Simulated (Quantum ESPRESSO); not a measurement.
# blue phosphorene, 2 layers, AB stacking: a series in the field along the normal, part 2 of 4

What law, if any, do the results for blue phosphorene, 2 layers, AB stacking follow against the field along the normal?

Quantum ESPRESSO 7.5; plane-wave DFT, PBE, GBRV ultrasoft pseudopotentials.

So far. Step 2 (Variable-cell relaxation of the reference):  The last row is no step: it is a fresh SCF in the final cell with a new plane-wave basis, +0 meV from the row before.

## 3. SCF with pw.x, 0 V/Å

The self-consistent run of this member.

Level of this step: plane-wave DFT, PBE, GBRV ultrasoft pseudopotentials (Quantum ESPRESSO 7.5).

File m0.scf.in:

```
&control
  prefix = 'm0.scf'
  outdir = './out'
  pseudo_dir = './pseudo'
  calculation = 'scf'
  tprnfor = .true.
  tefield = .true.
  dipfield = .true.
/
&system
  ibrav = 0
  nat = 4
  ntyp = 1
  ecutwfc = 40
  ecutrho = 200
  occupations = 'smearing'
  smearing = 'fd'
  degauss = 0.002
  edir = 3
  emaxpos = 0.97
  eopreg = 0.04
  eamp = 0.0
  nbnd = 16
/
&electrons
  conv_thr = 1e-09
  mixing_beta = 0.4
  electron_maxstep = 120
  mixing_mode = 'plain'
/
ATOMIC_SPECIES
  P   30.9738  p_pbe_v1.5.uspp.F.UPF
CELL_PARAMETERS angstrom
  3.25763677000000 0.00000000000000 0.00000000000000
  -1.62881838500000 2.82119619900000 0.00000000000000
  0.00000000000000 0.00000000000000 22.68000000000000
ATOMIC_POSITIONS crystal
  P   0.666666666700 0.333333333300 0.371205210300
  P   0.333333333300 0.666666666700 0.425984375400
  P   0.000000000000 0.000000000000 0.574015624600
  P   0.666666666700 0.333333333300 0.628794789700
K_POINTS automatic
  12 12 1 0 0 0
```

Launch:

```bash
$ OMP_NUM_THREADS=1 mpirun -n 4 pw.x -nk 4 -in m0.scf.in > m0.scf.out
```

Log:

```text
[banner, memory and clock lines left out]
Program PWSCF v.7.5 starts
[citation notice left out]

[...]
bravais-lattice index     =            0
     lattice parameter (alat)  =       6.1560  a.u.
     unit-cell volume          =    1406.6162 (a.u.)^3
     number of atoms/cell      =            4
     number of atomic types    =            1
     number of electrons       =        20.00
     number of Kohn-Sham states=           16
     kinetic-energy cutoff     =      40.0000  Ry
     charge density cutoff     =     200.0000  Ry
     scf convergence threshold =      1.0E-09
     mixing beta               =       0.4000
     number of iterations used =            8  plain     mixing
     Exchange-correlation=  SLA  PW   PBX  PBC
                           (   1   4   3   4   0   0   0)

[...]
PseudoPot. # 1 for P  read from file:
     ./pseudo/p_pbe_v1.5.uspp.F.UPF
     Pseudo is Ultrasoft + core correction, Zval =  5.0
     Generated by new atomic code, or converted to UPF format
     Using radial grid of  903 points,  6 beta functions with:
                l(1) =   0
                l(2) =   0
                l(3) =   1
                l(4) =   1
                l(5) =   2
                l(6) =   2
     Q(r) pseudized with  8 coefficients,  rinner =    1.300   1.300   1.300
                                                       1.300   1.300

     atomic species   valence    mass     pseudopotential
     P                 5.00    30.97380     P ( 1.00)

     No symmetry found

[...]
number of k points=    74  Fermi-Dirac smearing, width (Ry)=  0.0020
[...]
Dense  grid:    67063 G-vectors     FFT dimensions: (  27,  27, 200)

     Smooth grid:    48269 G-vectors     FFT dimensions: (  25,  25, 180)

     Initial potential from superposition of free atoms

     starting charge      19.9994, renormalised to      20.0000

     negative rho (up, down):  8.691E-05 0.000E+00

     Adding external electric field

     Computed dipole along edir(3) :
        Dipole               -0.0000 Ry au,         -0.0000 Debye
        Dipole field         -0.0000 Ry au,

        Potential amp.        0.0000 Ry
        Total length         41.1446 bohr

     Starting wfcs are   16 randomized atomic wfcs

     per-process dynamical memory:    67.1 Mb

     Self-consistent Calculation

     iteration #  1     ecut=    40.00 Ry     beta= 0.40
     Davidson diagonalization with overlap
     ethr =  1.00E-02,  avg # of iterations =  3.4

     Threshold (ethr) on eigenvalues was too large:
     Diagonalizing with lowered threshold

     Davidson diagonalization with overlap
     ethr =  3.00E-04,  avg # of iterations =  3.1

     negative rho (up, down):  1.341E-04 0.000E+00

     Adding external electric field

     Computed dipole along edir(3) :
        Dipole                0.0002 Ry au,          0.0004 Debye
        Dipole field          0.0000 Ry au,

        Potential amp.       -0.0001 Ry
        Total length         41.1446 bohr

     total energy              =     -62.06124044 Ry
     estimated scf accuracy    <       0.06179928 Ry

     iteration #  2     ecut=    40.00 Ry     beta= 0.40
[...]
negative rho (up, down):  1.765E-04 0.000E+00

[...]
Dipole               -0.0003 Ry au,         -0.0008 Debye
[...]
total energy              =     -62.05868999 Ry
     estimated scf accuracy    <       0.01821256 Ry

     iteration #  3     ecut=    40.00 Ry     beta= 0.40
[...]
negative rho (up, down):  1.878E-04 0.000E+00

[...]
Dipole                0.0002 Ry au,          0.0004 Debye
[...]
total energy              =     -62.05963965 Ry
     estimated scf accuracy    <       0.00317213 Ry

     iteration #  4     ecut=    40.00 Ry     beta= 0.40
[...]
negative rho (up, down):  1.910E-04 0.000E+00

[...]
Dipole               -0.0004 Ry au,         -0.0010 Debye
[...]
total energy              =     -62.06004525 Ry
     estimated scf accuracy    <       0.00042260 Ry

     iteration #  5     ecut=    40.00 Ry     beta= 0.40
[...]
negative rho (up, down):  1.973E-04 0.000E+00

[...]
Dipole                0.0002 Ry au,          0.0005 Debye
[...]
total energy              =     -62.06027910 Ry
     estimated scf accuracy    <       0.00013850 Ry

     iteration #  6     ecut=    40.00 Ry     beta= 0.40
[...]
negative rho (up, down):  2.015E-04 0.000E+00

[...]
Dipole               -0.0022 Ry au,         -0.0055 Debye
[...]
total energy              =     -62.06029831 Ry
     estimated scf accuracy    <       0.00002943 Ry

[...]
iteration # 10     ecut=    40.00 Ry     beta= 0.40
[...]
negative rho (up, down):  2.059E-04 0.000E+00

[...]
Dipole                0.0000 Ry au,          0.0000 Debye
[...]
total energy              =     -62.06031447 Ry
     estimated scf accuracy    <       0.00000003 Ry

     iteration # 11     ecut=    40.00 Ry     beta= 0.40
[...]
negative rho (up, down):  2.062E-04 0.000E+00

[...]
Dipole               -0.0000 Ry au,         -0.0000 Debye
[...]
total energy              =     -62.06031448 Ry
     estimated scf accuracy    <       0.00000001 Ry

     iteration # 12     ecut=    40.00 Ry     beta= 0.40
[...]
negative rho (up, down):  2.064E-04 0.000E+00

[...]
Dipole               -0.0000 Ry au,         -0.0000 Debye
[...]
total energy              =     -62.06031448 Ry
     estimated scf accuracy    <          1.9E-09 Ry

     iteration # 13     ecut=    40.00 Ry     beta= 0.40
[...]
negative rho (up, down):  2.066E-04 0.000E+00

[...]
Dipole                0.0000 Ry au,          0.0000 Debye
[...]
End of self-consistent calculation

          k = 0.0000 0.0000 0.0000 (  6027 PWs)   bands (ev):

   -15.9203 -15.8527  -8.4827  -7.8217  -2.7628  -1.7221  -1.7221  -1.7185
    -1.7185  -1.2630   2.2714   2.2714   2.2807   2.3628   2.3628   2.3631

          k = 0.0000 0.0962 0.0000 (  6005 PWs)   bands (ev):

   -15.8064 -15.7391  -8.3973  -7.7482  -2.7353  -2.6168  -2.5703  -1.9866
    -1.9647  -1.2111   1.9670   2.0567   2.5927   2.6904   3.1385   3.2165

[...]
the Fermi energy is    -0.4907 ev

!    total energy              =     -62.06031448 Ry
     estimated scf accuracy    <          4.0E-11 Ry
     smearing contrib. (-TS)   =      -0.00000000 Ry
     internal energy E=F+TS    =     -62.06031448 Ry

     The total energy is F=E-TS. E is the sum of the following terms:
     one-electron contribution =    -426.20502340 Ry
     hartree contribution      =     217.22722909 Ry
     xc contribution           =     -23.58407809 Ry
     ewald contribution        =     170.50155792 Ry
     electric field correction =       0.00000000 Ry

     convergence has been achieved in  13 iterations

     negative rho (up, down):  2.066E-04 0.000E+00

     Forces acting on atoms (cartesian axes, Ry/au):

     atom    1 type  1   force =    -0.00000001   -0.00000002   -0.00290850
     atom    2 type  1   force =    -0.00000001    0.00000006   -0.00249144
     atom    3 type  1   force =    -0.00000003   -0.00000004    0.00249161
     atom    4 type  1   force =     0.00000004    0.00000000    0.00290833

     Total force =     0.005416     Total SCF correction =     0.000011

[...]
```

Run time: 46 s. Hardware: 4 MPI ranks of Arm Neoverse V1, shared host; peak memory 0.47 GiB.

Numbers from this step:

```
free energy                          : -844.3736 eV
Fermi energy                         : -0.4907 eV
dipole along the normal              : 0 e·Å
valence top, on the run's zero       : -1.116 eV
conduction bottom, on the run's zero : 0.1175 eV
gap by band count                    : 1.233 eV
```

## 4. Electrostatic potential, 0 V/Å

plot_num = 11 writes the bare and Hartree potential, from which vacuum levels or, in a crystal, the mean potential are read.

File m0.pot.in:

```
&inputpp
  prefix = 'm0.scf'
  outdir = './out'
  filplot = 'm0.pot.dat'
  plot_num = 11
/
```

Launch:

```bash
$ OMP_NUM_THREADS=1 mpirun -n 4 pp.x -in m0.pot.in > m0.pot.out
```

Log:

```text
[banner, memory and clock lines left out]
Program POST-PROC v.7.5 starts

          URL

     ./out/m0.scf.save/

     IMPORTANT: XC functional enforced from input :
     Exchange-correlation= PBE
                           (   1   4   3   4   0   0   0)
     Any further DFT definition will be discarded
     Please, verify this is what you really want

     negative rho (up, down):  2.066E-04 0.000E+00

     Adding external electric field

     Computed dipole along edir(3) :
        Dipole                0.0000 Ry au,          0.0000 Debye
        Dipole field          0.0000 Ry au,

        Potential amp.       -0.0000 Ry
        Total length         41.1446 bohr

     Calling punch_plot, plot_num =  11

     Adding external electric field

     Computed dipole along edir(3) :
        Dipole                0.0000 Ry au,          0.0000 Debye
        Dipole field          0.0000 Ry au,

        Potential amp.       -0.0000 Ry
        Total length         41.1446 bohr

     Writing data to file  m0.pot.dat
     Message from routine chdens:
     namelist plot not found or invalid, exiting
```

Wall time 0.79 s (4 MPI ranks); peak memory 0.1 GiB; 2.9 s of CPU time.

Read from the output:

```
slope of the potential above                                          : 5.98e-5 eV/Å
upper vacuum line continued to the top atoms, over the valence top    : 5.646 eV
slope of the potential below                                          : -4.50e-5 eV/Å
lower vacuum line continued to the bottom atoms, over the valence top : 5.646 eV
vacuum level at the upper face over the valence top of the mesh       : 5.647 eV
vacuum level at the lower face over the valence top of the mesh       : 5.647 eV
```

The potential energy, planar mean oscillates, so the rows of the table below give means over windows of 1 Å about each position, cut where the curve ends. Its maxima inside the range that stand out by 2 % of the span (Å: eV): 9.1: -9.10, 11.3: 4.82, 13.6: -9.10. Its minima: 8.5: -13.7, 9.6: -13.7, 13.0: -13.7, 14.2: -13.7.

Electrostatic potential energy of an electron, with the sawtooth; zero at the highest filled level of the SCF mesh. The potential energy, planar mean by z; means over each step:

z (Å), potential energy, planar mean (eV) and a bar from the least value:
```
        0        5.6 ##############################
        1        5.6 ##############################
        2        5.6 ##############################
        3        5.6 ##############################
        4        5.6 ##############################
        5        5.6 ##############################
        6        5.6 ##############################
        7        4.4 ############################
        8       -6.6 #########
        9      -11.2 #
       10       -7.8 ######
       11        3.9 ###########################
       12        1.9 ########################
       13      -11.1 #
       14      -11.5 
       15       -1.5 ##################
       16        5.2 #############################
       17        5.6 ##############################
       18        5.6 ##############################
       19        5.6 ##############################
       20        5.6 ##############################
       21        5.6 ##############################
       22        5.6 ##############################
```

[end of part 2 of 4]

[Logs are printed without paths, hosts, clocks, repeated set-up lines and the standing remarks that a program may print on its own settings, such as how far it seeks lower states.]

[Hosts, paths, dates, database ids (printed as entryN), source tags and the programs' standing remarks are cut or masked in the printed files.]

[Maps of the electrostatic potential energy from the unnamed code leave out the sawtooth potential of an applied field or a dipole correction, so their vacuum need not be flat; planar profiles and work functions include it.]
